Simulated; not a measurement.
# How far is PAW off for TlCl?

```
CELL_PARAMETERS angstrom
5.48912 0.00000 0.00000
-2.74456 4.75372 0.00000
0.00000 0.00000 6.49653
ATOMIC_POSITIONS crystal
Tl 0.33333 0.66667 0.93818
Tl 0.66667 0.33333 0.43818
Cl 0.33333 0.66667 0.43782
Cl 0.66667 0.33333 0.93782
```

Atom numbers follow the list: Tl1, Tl2, Cl3, Cl4.

The cell was built from the wurtzite type and relaxed in the same program, and has space group P6_3/mmc; it needn't be a known or the stable phase. The relaxation left the symmetry of that type.

No spin–orbit coupling, which matters for the heavy atoms here.

Methods: DFT, PBE, PAW with the program's default frozen-core files, scalar-relativistic; DFT, PBE, all-electron LAPW, scalar-relativistic.

For PAW: a Γ-centred 9×9×5 k mesh, Fermi–Dirac smearing of 0.05 eV, cutoff 420 eV, no spin polarisation. LAPW targets a basis error of 1 meV/atom. The runs share mesh, smearing and spin set-up. Plane-wave (PAW) pressures include the program's estimate of the Pulay term.

Stress and pressure are positive in compression.

Levels count from the top of the valence band.

PAW results:

| quantity | PAW |
| --- | --- |
| pressure (GPa) | 0.01 |
| band gap (eV) | 3.370 |
| highest filled level at Γ (eV) | -1.426 |
| lowest empty level at Γ (eV) | 4.713 |
| highest filled level at A (eV) | -0.705 |
| lowest empty level at A (eV) | 4.312 |
| highest filled level at K (eV) | -0.444 |
| lowest empty level at K (eV) | 4.515 |

Q: What does all-electron LAPW give for the same quantities?

A: 
```tsv
quantity	LAPW
pressure (GPa)	0.01
band gap (eV)	3.371
highest filled level at Γ (eV)	-1.426
lowest empty level at Γ (eV)	4.714
highest filled level at A (eV)	-0.705
lowest empty level at A (eV)	4.312
highest filled level at K (eV)	-0.444
lowest empty level at K (eV)	4.515
```

Of two timed runs behind this (inputs of 4 atoms), the shorter took 24 s of wall time and the longer 50 s, on one thread (processor not recorded). Launch command: `dft run input.yaml --threads 1 --pin off --max-ram 3072MiB --backend cpu --events-out ev --progress --plain --runs-dir out`. The program was a development build.
